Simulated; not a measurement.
Two free-standing sheets computed with an electronic-structure code: MgBr₂ (2H monolayer, relaxed with r2SCAN, a = 3.747 Å); PtSe₂ (1T monolayer, relaxed with r2SCAN, a = 3.703 Å). These are one-electron levels of isolated sheets against the vacuum level; interface dipoles and quasiparticle corrections are left out. The cells were built from prototypes, so some may not be known phases; no magnetic order is allowed.

```tsv
level	MgBr2 valence top (eV)	MgBr2 conduction bottom (eV)	PtSe2 valence top (eV)	PtSe2 conduction bottom (eV)
r2SCAN	-7.50	-2.90	-5.96	-4.37
HSE06	-7.91	-2.96	-6.13	-4.19
HSE06+SOC	-7.70	-2.96	-5.91	-4.16
PBE0	-8.28	-2.63	-6.46	-3.90
```

**Work out the band offsets of the pair with HSE06+SOC.** Valence offset: -5.91 − (-7.70) = 1.79 eV, with PtSe₂ on top. Conduction offset: |-2.96 − (-4.16)| = 1.20 eV, with PtSe₂ lower.

**Which type of alignment is that, and where do carriers collect?** Type I: both edges of PtSe₂ lie inside the gap of MgBr₂, so electrons and holes collect in PtSe₂. All levels in the table give this type.

**What is the lattice mismatch?** (3.703 − 3.747)/3.747 = -1.2 %, small enough for a commensurate stack with little strain.

**Do the edges of PtSe₂ straddle the water redox levels at pH 0, −4.44 and −5.67 eV?** The conduction bottom, -4.16 eV, lies 0.28 eV above H⁺/H₂, and the valence top, -5.91 eV, 0.24 eV below O₂/H₂O: yes, before overpotentials and solvation.

Only the levels marked +SOC include spin-orbit coupling.

Where an edge lies off the special points, it is a point of the mesh or the k point where a search put PBE's edge or least direct gap, reused for the other functionals, whose own edges may lie a little apart.

The meshes of the hybrids are coarse, so their gaps aren't converged to the digits shown.

For some runs the program warns that the potential is rough where the density is thin, which bears on empty states near the vacuum.

Time and hardware: 14 timed runs behind this (inputs of 3 atoms) took 6.3 to 70 s of wall time each (median 15 s), on 2 threads of AMD EPYC 7R13 (Zen 3), plus one NVIDIA H100 GPU for 10 of the runs. Among them: PBE band structure (2 runs), 7.6 to 7.7 s each on 2 threads; PBE relaxation (2 runs), 8.4 to 20 s each on one NVIDIA H100 GPU, with 2 threads; r2SCAN single point (2 runs), 13 to 16 s each on 2 threads; HSE06 single point (2 runs), 17 to 66 s each on one NVIDIA H100 GPU, with 2 threads. Each time covers all that its run computed. The hosts were shared with other jobs. The program was a development build.
